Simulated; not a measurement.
Computed with an electronic-structure code, DFT PBE, scalar-relativistic, plane waves, PAW. Settings: cutoff 420 eV, Γ-centred meshes spaced at most about 0.3 Å⁻¹, and about 0.25 Å⁻¹ or finer for metals (2π included), Gaussian smearing. No spin polarisation.

These are static total energies at zero pressure.

Two relaxed structures of Ba2Yb2Si:

A.

Space group P-3m1 (No. 164). a = 5.472 Å, b = 5.472 Å, c = 8.619 Å, α = 90.00°, β = 90.00°, γ = 120.00°
```csv
atom,site,symmetry,x,y,z
Ba,2d,3m.,0.3333,0.6667,0.8713
Yb,2d,3m.,0.3333,0.6667,0.3770
Si,1a,-3m.,0.0000,0.0000,0.0000
```

B.

Space group I4/mmm (No. 139). a = 4.453 Å, b = 4.453 Å, c = 21.296 Å, α = 90.00°, β = 90.00°, γ = 90.00°
| atom | site | symmetry | x | y | z |
| --- | --- | --- | --- | --- | --- |
| Ba | 4e | 4mm | 0.5000 | 0.5000 | 0.0818 |
| Yb | 4d | -4m2 | 0.0000 | 0.5000 | 0.2500 |
| Si | 2a | 4/mmm | 0.0000 | 0.0000 | 0.0000 |

Task: Which is lower in energy, and by how much?

Result: A is lower, by 42 meV/atom. A has space group P-3m1 (No. 164), 44.7 Å³/atom and no gap on its mesh; B has space group I4/mmm (No. 139), 42.2 Å³/atom and no gap. Counting Ba or Yb atoms around Si (for each partner element, those within 1.25 times its shortest distance or 1.15 times the sum of covalent radii, where it is the nearest in units of that sum or under 1.3), A has Si 6 and B has Si 8. The lower one is the more open, so pressure narrows the difference. Even the lower one lies +0.20 eV/atom against the reference forms of the elements (uncorrected), so neither is stable at this level. In A, Ba is surrounded by 3 Si at 3.35 Å, 3 Yb at 3.82 Å, 3 Ba at 3.86 Å and 2 Yb at 4.26–4.36 Å; around Yb lie 3 Yb at 3.81 Å, 3 Ba at 3.82 Å, 2 Ba at 4.26–4.36 Å and 3 Si at 4.53 Å; around Si lie 6 Ba at 3.35 Å and 6 Yb at 4.53 Å. In B, around Ba lie 1 Ba at 3.48 Å, 4 Si at 3.60 Å, 4 Yb at 4.22 Å and 4 Ba at 4.45 Å; around Yb lie 4 Yb at 3.15 Å and 4 Ba at 4.22 Å; Si has 8 Ba at 3.60 Å and 4 Si at 4.45 Å. Both come from invented guesses.

The 4f shell of Yb is treated without a Hubbard U. Cells relaxed within their symmetry can be saddle points.
